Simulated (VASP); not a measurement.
# TiSe (F-43m) in VASP: further runs

Runs on TiSe. Level: PBEsol+U. Tasks: single point.

Program: VASP 6.6.1. These are calculated values, not measurements. Logs are shortened: lines on timing, memory, paths and dates and some standing lists are left out, and cuts for length are marked.

## Step 1: Starting point

Symmetry: F-43m, No. 216, cubic system. The conventional cell has a = 6.206 Å, b = 6.206 Å, c = 6.206 Å, α = 90.00°, β = 90.00°, γ = 90.00°. Ti (site symmetry -43m) has 4 Se at 2.69 Å as nearest neighbours. Se (site symmetry -43m) is surrounded by 4 Ti at 2.69 Å.

The cell comes from a database or a generator and needn't be the stable form of this composition.

## Step 2: Single point, PBEsol+U, collinear spin, ferromagnetic start

INCAR reads:

```
SYSTEM = TiSe
PREC     = Accurate       ! precision mode
ENCUT    = 520            ! plane-wave cutoff, eV
EDIFF    = 1E-6           ! SCF threshold, eV
ISMEAR   = 0              ! smearing method
SIGMA    = 0.05           ! smearing width, eV
LREAL    = .False.        ! projectors in reciprocal space
LASPH    = .True.         ! aspherical terms in the spheres
NELM     = 80             ! most SCF steps
ALGO     = Normal         ! electronic algorithm
ISIF     = 2              ! what is computed and relaxed
LWAVE    = .False.        ! write WAVECAR
LCHARG   = .False.        ! write CHGCAR
ISPIN    = 2              ! spin polarisation
MAGMOM   = 1 0            ! initial moments
LORBIT   = 11             ! projections on sites
LMAXMIX  = 4              ! l up to which the mixer works
LDAU     = .True.         ! DFT+U
LDAUTYPE = 2            
LDAUL    = 2 -1           ! shell
LDAUU    = 2 0            ! U, eV
LDAUJ    = 0 0          
LDAUPRINT= 1            
GGA      = PS             ! functional
```

KPOINTS reads:

```
Automatic mesh
0
Gamma
  5 5 5
  0 0 0
```

POSCAR reads:

```
TiSe
1.0
    0.0000000000      3.1030036500      3.1030036500
    3.1030036500      0.0000000000      3.1030036500
    3.1030036500      3.1030036500      0.0000000000
Ti Se
1 1
Direct
    0.0000000000      0.0000000000      0.0000000000
    0.2500000000      0.2500000000      0.2500000000
```

Potentials or basis: VASP PAW PBE potentials, release 64 (Ti_sv, Se).

The run is started by

```bash
> cat potpaw_PBE.64/Ti_sv/POTCAR potpaw_PBE.64/Se/POTCAR > POTCAR
> mpirun -np 1 vasp_std > vasp.out
```

OUTCAR:

```text
SYSTEM = TiSe
   PREC = Accurate
   ENCUT = 520
   EDIFF = 1E-6
   ISMEAR = 0
   LREAL = .False.
   LASPH = .True.
   NELM = 80
   ISIF = 2
   ISPIN = 2
   LORBIT = 11
   GGA = PS

 ion  position               nearest neighbor table
   1  0.000  0.000  0.000-   2 2.69   2 2.69   2 2.69   2 2.69
   2  0.250  0.250  0.250-   1 2.69   1 2.69   1 2.69   1 2.69

  LATTYP: Found a face centered cubic cell.
 ALAT       =     6.2060073000

  Lattice vectors:

 A1 = (   0.0000000000,   3.1030036500,   3.1030036500)
 A2 = (   3.1030036500,   0.0000000000,   3.1030036500)
 A3 = (   3.1030036500,   3.1030036500,   0.0000000000)

Analysis of symmetry for initial positions (statically):
=====================================================================
 Subroutine PRICEL returns:
 Original cell was already a primitive cell.

 Routine SETGRP: Setting up the symmetry group for a
 face centered cubic supercell.

 Subroutine GETGRP returns: Found 24 space group operations
 (whereof 24 operations were pure point group operations)
 out of a pool of 48 trial point group operations.

The static configuration has the point symmetry T_d .

Analysis of symmetry for dynamics (positions and initial velocities):
=====================================================================
 Subroutine PRICEL returns:
 Original cell was already a primitive cell.

 Routine SETGRP: Setting up the symmetry group for a
 face centered cubic supercell.

 Subroutine GETGRP returns: Found 24 space group operations
 (whereof 24 operations were pure point group operations)
 out of a pool of 48 trial point group operations.

The dynamic configuration has the point symmetry T_d .

Analysis of structural, dynamic, and magnetic symmetry:
=====================================================================
 Subroutine PRICEL returns:
 Original cell was already a primitive cell.

 Routine SETGRP: Setting up the symmetry group for a
 face centered cubic supercell.

 Subroutine GETGRP returns: Found 24 space group operations
 (whereof 24 operations were pure point group operations)
 out of a pool of 48 trial point group operations.

The overall configuration has the point symmetry T_d .

 Subroutine INISYM returns: Found 24 space group operations
 (whereof 24 operations are pure point group operations),
 and found     1 'primitive' translations

----------------------------------------------------------------------------------------

                                     Primitive cell

  volume of cell :      59.7554

  direct lattice vectors                    reciprocal lattice vectors
     0.000000000  3.103003650  3.103003650    -0.161134197  0.161134197  0.161134197
     3.103003650  0.000000000  3.103003650     0.161134197 -0.161134197  0.161134197
     3.103003650  3.103003650  0.000000000     0.161134197  0.161134197 -0.161134197

  length of vectors
     4.388309846  4.388309846  4.388309846     0.279092615  0.279092615  0.279092615

  position of ions in fractional coordinates (direct lattice)
     0.000000000  0.000000000  0.000000000
     0.250000000  0.250000000  0.250000000

  ion indices of the primitive-cell ions
   primitive index   ion index
                 1           1
                 2           2

----------------------------------------------------------------------------------------

 KPOINTS: Automatic mesh

Automatic generation of k-mesh.
 Grid dimensions read from file:
 generate k-points for:    5    5    5

 Generating k-lattice:

  Cartesian coordinates                     Fractional coordinates (reciprocal lattice)
    -0.032226839  0.032226839  0.032226839     0.200000000  0.000000000  0.000000000
     0.032226839 -0.032226839  0.032226839     0.000000000  0.200000000  0.000000000
     0.032226839  0.032226839 -0.032226839     0.000000000  0.000000000  0.200000000

[... 80 lines left out ...]
 maximum number of plane-waves:      1639
 NGX is ok and might be reduce to    36
   NGX = 17   NGY = 17   NGZ = 17

atom =   1  type =  1  l = 2

 onsite density matrix

spin component  1

  0.0954  0.0000 -0.0000 -0.0000 -0.0000
  0.0000  0.0954  0.0000  0.0000 -0.0000
 -0.0000  0.0000  0.7607 -0.0000  0.0000
 -0.0000  0.0000 -0.0000  0.0954  0.0000
 -0.0000 -0.0000  0.0000  0.0000  0.7607

spin component  2

  0.0490  0.0000 -0.0000 -0.0000  0.0000
  0.0000  0.0490  0.0000  0.0000 -0.0000
 -0.0000  0.0000  0.0121  0.0000  0.0000
 -0.0000  0.0000  0.0000  0.0490  0.0000
  0.0000 -0.0000  0.0000  0.0000  0.0121

 occupancies and eigenvectors

  o =  0.0121  v =  0.0000  0.0000  0.0000  0.0000  0.0000  0.0000 -0.0000  0.9999  0.0000 -0.0115      0.0000  0.0000  0.0000  0.0000  0.0000  0.0000  0.0000  0.0000  0.0000  0.0000
  o =  0.0121  v =  0.0000  0.0000  0.0000  0.0000  0.0000  0.0000  0.0000  0.0115  0.0000  0.9999      0.0000  0.0000  0.0000  0.0000  0.0000  0.0000  0.0000  0.0000  0.0000  0.0000
  o =  0.0490  v =  0.0000  0.0000  0.0000  0.0000  0.0000  1.0000  0.0000  0.0000  0.0000  0.0000      0.0000  0.0000  0.0000  0.0000  0.0000  0.0000  0.0000  0.0000  0.0000  0.0000
  o =  0.0490  v =  0.0000  0.0000  0.0000  0.0000  0.0000  0.0000 -0.9998 -0.0000  0.0195  0.0000      0.0000  0.0000  0.0000  0.0000  0.0000  0.0000  0.0000  0.0000  0.0000  0.0000
  o =  0.0490  v =  0.0000  0.0000  0.0000  0.0000  0.0000  0.0000  0.0195 -0.0000  0.9998 -0.0000      0.0000  0.0000  0.0000  0.0000  0.0000  0.0000  0.0000  0.0000  0.0000  0.0000
  o =  0.0954  v =  1.0000  0.0000  0.0000  0.0000  0.0000  0.0000  0.0000  0.0000  0.0000  0.0000      0.0000  0.0000  0.0000  0.0000  0.0000  0.0000  0.0000  0.0000  0.0000  0.0000
  o =  0.0954  v =  0.0000  0.9948 -0.0000 -0.1014 -0.0000  0.0000  0.0000  0.0000  0.0000  0.0000      0.0000  0.0000  0.0000  0.0000  0.0000  0.0000  0.0000  0.0000  0.0000  0.0000
  o =  0.0954  v =  0.0000 -0.1014  0.0000 -0.9948  0.0000  0.0000  0.0000  0.0000  0.0000  0.0000      0.0000  0.0000  0.0000  0.0000  0.0000  0.0000  0.0000  0.0000  0.0000  0.0000
  o =  0.7607  v =  0.0000 -0.0000 -0.9877 -0.0000  0.1561  0.0000  0.0000  0.0000  0.0000  0.0000      0.0000  0.0000  0.0000  0.0000  0.0000  0.0000  0.0000  0.0000  0.0000  0.0000
  o =  0.7607  v =  0.0000  0.0000  0.1561 -0.0000  0.9877  0.0000  0.0000  0.0000  0.0000  0.0000      0.0000  0.0000  0.0000  0.0000  0.0000  0.0000  0.0000  0.0000  0.0000  0.0000

 number of electron      18.0000001 magnetization       1.9996459

 Free energy of the ion-electron system (eV)
  ---------------------------------------------------
  ext. energy  EPLUGINS =         0.00000000
  ---------------------------------------------------
  free energy    TOTEN  =       -11.86568834 eV

  energy without entropy =      -11.86561868  energy(sigma->0) =      -11.86565351

 E-fermi :   3.3330     XC(G=0):  -8.5510

 val. band max:        3.2285159729   @ k =  -0.4000   0.4000   0.2000
 cond. band min:       3.4292046073   @ k =  -0.4000   0.4000   0.0000
 fundamental gap:      0.2006886344
 Fermi energy:         3.3330033907

 spin component 1

 k-point     1 :       0.0000    0.0000    0.0000
  band No.  band energies     occupation
      1     -53.9871      1.00000
      2     -30.3891      1.00000
      3     -30.3891      1.00000
      4     -30.3891      1.00000
      5     -10.0063      1.00000
      6       0.3364      1.00000
      7       0.3364      1.00000
      8       0.3364      1.00000
      9       2.8559      1.00000
     10       2.8561      1.00000
     11       3.7103      0.00000
     12       6.6271      0.00000
[... 140 lines left out ...]
  band No.  band energies     occupation
      1     -53.9865      1.00000
      2     -30.3983      1.00000
      3     -30.3942      1.00000
      4     -30.3923      1.00000
      5      -9.5344      1.00000
      6      -0.9011      1.00000
      7      -0.3304      1.00000
      8       0.2620      1.00000
      9       3.0820      1.00000
     10       3.2285      0.99844
     11       3.7165      0.00000
     12       5.1113      0.00000
     13       5.1880      0.00000
     14       8.1267      0.00000
 Fermi energy:         3.3330033907

 spin component 2

 k-point     1 :       0.0000    0.0000    0.0000
  band No.  band energies     occupation
      1     -52.4327      1.00000
      2     -28.8323      1.00000
      3     -28.8323      1.00000
      4     -28.8323      1.00000
      5      -9.9841      1.00000
      6       0.5573      1.00000
      7       0.5573      1.00000
      8       0.5573      1.00000
      9       4.2219      0.00000
     10       6.0199      0.00000
     11       6.0199      0.00000
     12       7.4742      0.00000
[... 141 lines left out ...]
      1     -52.4321      1.00000
      2     -28.8431      1.00000
      3     -28.8381      1.00000
      4     -28.8359      1.00000
      5      -9.5503      1.00000
      6      -0.5776      1.00000
      7      -0.0437      1.00000
      8       0.4583      1.00000
      9       4.3964      0.00000
     10       5.3888      0.00000
     11       6.1341      0.00000
     12       6.4895      0.00000
     13       6.9402      0.00000
     14       8.7492      0.00000

------------------------ aborting loop because EDIFF is reached ----------------------------------------

  FORCE on cell =-STRESS in cart. coord.  units (eV):
  Direction    XX          YY          ZZ          XY          YZ          ZX
  --------------------------------------------------------------------------------------
  -------------------------------------------------------------------------------------
  Total       -1.6388577     -1.6388577     -1.6388577     -0.0000000      0.0000000     -0.0000000
  in kB      -43.9415107    -43.9415107    -43.9415107     -0.0000000      0.0000000     -0.0000000
  external PRESSURE =     -43.9415107 kB  Pullay stress =       0.0000000 kB

 VOLUME and BASIS-vectors are now :
 -----------------------------------------------------------------------------
  energy-cutoff  :      520.00
  volume of cell :       59.76
      direct lattice vectors                 reciprocal lattice vectors
     0.000000000  3.103003650  3.103003650    -0.161134197  0.161134197  0.161134197
     3.103003650  0.000000000  3.103003650     0.161134197 -0.161134197  0.161134197
     3.103003650  3.103003650  0.000000000     0.161134197  0.161134197 -0.161134197

 POSITION                                       TOTAL-FORCE (eV/Angst)
 -----------------------------------------------------------------------------------
      0.00000      0.00000      0.00000         0.000000      0.000000      0.000000
      1.55150      1.55150      1.55150        -0.000000     -0.000000     -0.000000
 -----------------------------------------------------------------------------------
    total drift:                                0.000000      0.000000      0.000000

  FREE ENERGIE OF THE ION-ELECTRON SYSTEM (eV)
  ---------------------------------------------------
  free  energy   TOTEN  =       -11.8656883362 eV

  energy  without entropy=      -11.8656186803  energy(sigma->0) =      -11.86565351

 total charge

# of ion       s       p       d       tot
------------------------------------------
    1        2.132   6.036   1.963  10.131
    2        1.428   2.440   0.022   3.890
--------------------------------------------------
tot          3.560   8.476   1.984  14.021

 magnetization (x)

# of ion       s       p       d       tot
------------------------------------------
    1        0.019   0.012   1.626   1.657
    2       -0.007  -0.066   0.018  -0.055
--------------------------------------------------
tot          0.012  -0.054   1.644   1.602
```

Run time: 24 s. Hardware: 1 thread of AMD EPYC 9R45 (Zen 5), shared host; peak memory 0.2 GiB.

What came out:

| Item | Value |
| --- | --- |
| Free energy | -11.8657 eV |
| Pressure | -4.4 GPa |
| Band gap on the k mesh | 0.20 eV, indirect (least direct gap 0.24 eV) |
| Net moment | 2.00 μB per cell |
| Site moments | Ti +1.66; Se -0.06 μB |
| Valence electrons inside the program's atomic spheres | Ti 10.13; Se 3.89 |

Eigenvalues of the final occupation matrices:
```
    site  spin  trace               eigenvalues
site 1 d     1   1.81  0.10 0.10 0.10 0.76 0.76
site 1 d     2   0.17  0.01 0.01 0.05 0.05 0.05
```

Caveat: the PAW data sets were made with another functional, which shifts forces and pressure a little; an odd mesh through Γ misses points on the zone boundary, where band edges often lie.

## Step 3: Single point, PBEsol+U, collinear spin, antiferromagnetic start

INCAR reads:

```
SYSTEM = TiSe
ALGO = Normal
EDIFF = 1E-6
ENCUT = 520
GGA = PS
ISIF = 2
ISMEAR = 0
ISPIN = 2
LASPH = .TRUE.
LCHARG = .FALSE.
LDAU = .TRUE.
LDAUJ = 0 0
LDAUL = 2 -1
LDAUPRINT = 1
LDAUTYPE = 2
LDAUU = 2 0
LMAXMIX = 4
LORBIT = 11
LREAL = .FALSE.
LWAVE = .FALSE.
MAGMOM = 1 -1 0 0
NELM = 100
PREC = Accurate
SIGMA = 0.05
```

KPOINTS reads:

```
k-points
0
G
  5 5 5
  0 0 0
```

POSCAR reads:

```
TiSe
1.0
    0.0000000000      3.1030036500      3.1030036500
    3.1030036500      0.0000000000      3.1030036500
    6.2060073000      6.2060073000      0.0000000000
Ti Se
2 2
Direct
    0.0000000000      0.0000000000      0.0000000000
    0.0000000000      0.0000000000      0.5000000000
    0.2500000000      0.2500000000      0.1250000000
    0.2500000000      0.2500000000      0.6250000000
```

Potentials or basis: VASP PAW PBE potentials, release 64 (Ti_sv, Se).

The run is started by

```bash
> cat potpaw_PBE.64/Ti_sv/POTCAR potpaw_PBE.64/Se/POTCAR > POTCAR
> mpirun -np 1 vasp_std > vasp.out
```

Wall time 2.1 min (1 thread of AMD EPYC 9R45 (Zen 5), shared host); peak memory 0.36 GiB.

The run converged. Its results:

| Quantity | Value |
| --- | --- |
| Free energy | -23.6667 eV |
| Pressure | -4.2 GPa |
| Band gap on the k mesh | 0.49 eV |
| Net moment | 0.00 μB per cell |
| Site moments | Ti +1.61, -1.61; Se -0.03, +0.03 μB |
| Valence electrons inside the program's atomic spheres | Ti 10.13; Se 3.89 |

Stress tensor (GPa, compression positive):
```
-4.20  0.07 -0.07
 0.07 -4.20 -0.07
-0.07 -0.07 -4.20
```

Levels at points of the mesh, in eV from the valence-band top:
Spin up:
```tsv
k point	band 14	band 15	band 16	band 17	band 18	band 19	band 20	band 21	band 22
(0.00, 0.00, 0.00)	-2.79	-2.68	-2.68	-0.22	-0.22	0.71	1.61	2.56	2.56
```
Spin down:
```csv
k point,band 14,band 15,band 16,band 17,band 18,band 19,band 20,band 21,band 22
"(0.00, 0.00, 0.00)",-2.79,-2.68,-2.68,-0.22,-0.22,0.71,1.61,2.56,2.56
```

Eigenvalues of the final occupation matrices:
```csv
site,spin,trace,eigenvalues
site 1 d,1,1.78,0.08 0.09 0.09 0.77 0.77
site 1 d,2,0.19,0.01 0.01 0.05 0.05 0.06
site 2 d,1,0.19,0.01 0.01 0.05 0.05 0.06
site 2 d,2,1.78,0.08 0.09 0.09 0.77 0.77
```

Caveat: the PAW data sets were made with another functional, which shifts forces and pressure a little; an odd mesh through Γ misses points on the zone boundary, where band edges often lie. The state reached can hang on the start; a lower one may exist.

## Step 4: Single point, PBEsol+U, collinear spin, ferrimagnetic start

INCAR reads:

```
  PREC = Accurate
  ENCUT = 520
  EDIFF = 1E-6
  ISMEAR = 0
  SIGMA = 0.05
  LREAL = False
  LASPH = True
  NELM = 100
  ALGO = Normal
  ISIF = 2
  LWAVE = False
  LCHARG = True
  ISPIN = 2
  MAGMOM = 1 -0.5 0 0
  LORBIT = 11
  LMAXMIX = 4
  LDAU = True
  LDAUTYPE = 2
  LDAUL = 2 -1
  LDAUU = 2 0
  LDAUJ = 0 0
  LDAUPRINT = 1
  GGA = PS
  LELF = True
  LVHAR = True
```

KPOINTS reads:

```
Automatic mesh
0
Gamma
  5 5 5
```

POSCAR reads:

```
TiSe
1.0
    6.2060073000      3.1030036500      3.1030036500
    3.1030036500      6.2060073000      3.1030036500
    3.1030036500      3.1030036500      6.2060073000
Ti Se
2 2
Direct
    0.0000000000      0.0000000000      0.0000000000
    0.5000000000      0.5000000000      0.5000000000
    0.1250000000      0.1250000000      0.1250000000
    0.6250000000      0.6250000000      0.6250000000
```

The run is started by

```bash
> cat potpaw_PBE.64/Ti_sv/POTCAR potpaw_PBE.64/Se/POTCAR > POTCAR
> mpirun -np 1 vasp_std > vasp.out
```

It took 17 min on 1 thread of AMD EPYC 9R45 (Zen 5), shared host; peak memory 0.69 GiB.

The run converged. Its results:

```yaml
Free_energy: -23.6667 eV
Pressure: -4.2 GPa
Band_gap_on_the_k_mesh: 0.49 eV
Net_moment: 0.00 μB per cell
Site_moments: Ti +1.61, -1.61; Se +0.03, -0.03 μB
Valence_electrons_inside_the_program's_atomic_spheres: Ti 10.13; Se 3.89
```

Stress tensor (GPa, compression positive):
```
-4.20  0.07  0.07
 0.07 -4.20  0.07
 0.07  0.07 -4.20
```

Levels at points of the mesh, in eV from the valence-band top:
Spin up:
```csv
k point,band 16,band 17,band 18,band 19,band 20,band 21
"(0.00, 0.00, 0.00)",-2.68,-0.22,-0.22,0.71,1.61,2.57
```
Spin down:
| k point | band 14 | band 15 | band 16 | band 17 | band 18 | band 19 | band 20 | band 21 | band 22 |
| --- | --- | --- | --- | --- | --- | --- | --- | --- | --- |
| (0.00, 0.00, 0.00) | -2.79 | -2.68 | -2.68 | -0.22 | -0.22 | 0.71 | 1.61 | 2.56 | 2.56 |

Eigenvalues of the final occupation matrices:
| site | spin | trace | eigenvalues |
| --- | --- | --- | --- |
| site 1 d | 1 | 1.78 | 0.08 0.09 0.09 0.77 0.77 |
| site 1 d | 2 | 0.19 | 0.01 0.01 0.05 0.05 0.06 |
| site 2 d | 1 | 0.19 | 0.01 0.01 0.05 0.05 0.06 |
| site 2 d | 2 | 1.78 | 0.08 0.09 0.09 0.77 0.77 |

Caveat: the PAW data sets were made with another functional, which shifts forces and pressure a little; an odd mesh through Γ misses points on the zone boundary, where band edges often lie.

(Part 1 of 2 ends here.)
